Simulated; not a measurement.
Level of theory: DFT PBE, scalar-relativistic, plane waves, PAW, and for the lanthanide a 4f-in-core norm-conserving potential. Settings: cutoff 690 eV, Γ-centred meshes spaced at most about 0.3 Å⁻¹, and about 0.25 Å⁻¹ or finer for metals (2π included), Gaussian smearing. No spin polarisation.

These are static total energies at zero pressure.

Problem. Which of these relaxed structures of SmHf₃As is the lowest in energy?
A.

Space group Pm-3m (No. 221). a = 5.066 Å, b = 5.066 Å, c = 5.066 Å, α = 90.00°, β = 90.00°, γ = 90.00°
| atom | site | symmetry | x | y | z |
| --- | --- | --- | --- | --- | --- |
| Sm | 1a | m-3m | 0.0000 | 0.0000 | 0.0000 |
| Hf | 3c | 4/mm.m | 0.5000 | 0.5000 | 0.0000 |
| As | 1b | m-3m | 0.5000 | 0.5000 | 0.5000 |

B.

Space group P4/mmm (No. 123). a = 3.946 Å, b = 3.946 Å, c = 8.249 Å, α = 90.00°, β = 90.00°, γ = 90.00°
```csv
atom,site,symmetry,x,y,z
Sm,1c,4/mmm,0.5000,0.5000,0.0000
Hf,2g,4mm,0.0000,0.0000,0.6790
Hf,1d,4/mmm,0.5000,0.5000,0.5000
As,1a,4/mmm,0.0000,0.0000,0.0000
```

Solution. B. The other, A, lies 214 meV/atom higher. Forms: B P4/mmm; A antiperovskite type, Pm-3m. Counting Hf or Sm atoms around As (for each partner element, those within 1.25 times its shortest distance or 1.15 times the sum of covalent radii, where it is the nearest in units of that sum or under 1.3): B has As 6; A has As 6. Both come from invented guesses.

These runs have no spin–orbit coupling, which can matter for Hf. Cells relaxed within their symmetry can be saddle points. Some types were kept out of the candidates beforehand, so the set may lack a known form.

The lanthanide is trivalent by construction, without f bands, f moments or other valences.
